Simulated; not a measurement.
CaTiO3 (cubic perovskite), relaxed with r2SCAN in a PAW code: it is cubic, Pm-3m (No. 221); conventional cell a = 3.852 Å, 11.43 Å³ an atom. Around Ca lie 12 O at 2.72 Å; around Ti lie 6 O at 1.93 Å; around O lie 2 Ti at 1.93 Å and 4 Ca at 2.72 Å. The cell was then strained (x, y and z are the cube axes), with the atoms relaxed again; stress is positive in compression. The cell comes from a prototype generator: it can be a known phase or a hypothetical one. Spin polarisation is off.

- Uniaxial -1.0 % along x, other directions held: r2SCAN's stress changes by +3.93 GPa along the strain and +1.08 GPa across it.
- Epitaxial strain of -1.5 % in the (001) plane: the free normal strain is +0.91 % and the in-plane stress changes by +6.78 GPa.

Estimate C₁₁, C₁₂ and the bulk modulus from the uniaxial step.
With compression positive, C₁₁ ≈ −Δσ∥/ε = (-3.93)/(-0.0100) = 393 GPa and C₁₂ ≈ (-1.08)/(-0.0100) = 108 GPa; B = (C₁₁ + 2C₁₂)/3 = 203 GPa. A one-sided step carries third-order terms: it reads high by some per cent.

What do the film's normal strain and stress say about the elastic constants?
ε⊥/ε∥ = (+0.0091)/(-0.0150) = -0.61, which linear elasticity sets to −2C₁₂/C₁₁ = -0.55 from the uniaxial step. The biaxial modulus is M = −Δσ/ε∥ = 452 GPa (C₁₁ + C₁₂ − 2C₁₂²/C₁₁ = 442 GPa).

How much elastic energy does the film store, with 11.43 Å³ an atom?
u = M ε∥² = −Δσ ε∥ = -6.78 × (-0.0150) = 0.1017 GPa, and 1 GPa Å³ is 6.2415 meV: 7.26 meV an atom. The total energies of the two runs differ by 7.09 meV an atom.

Cost: 3 timed runs behind this (r2SCAN single point; inputs of 5 atoms) needed 3.3 to 6 s of wall time each, on 2 threads (processor not recorded). The program was a development build.
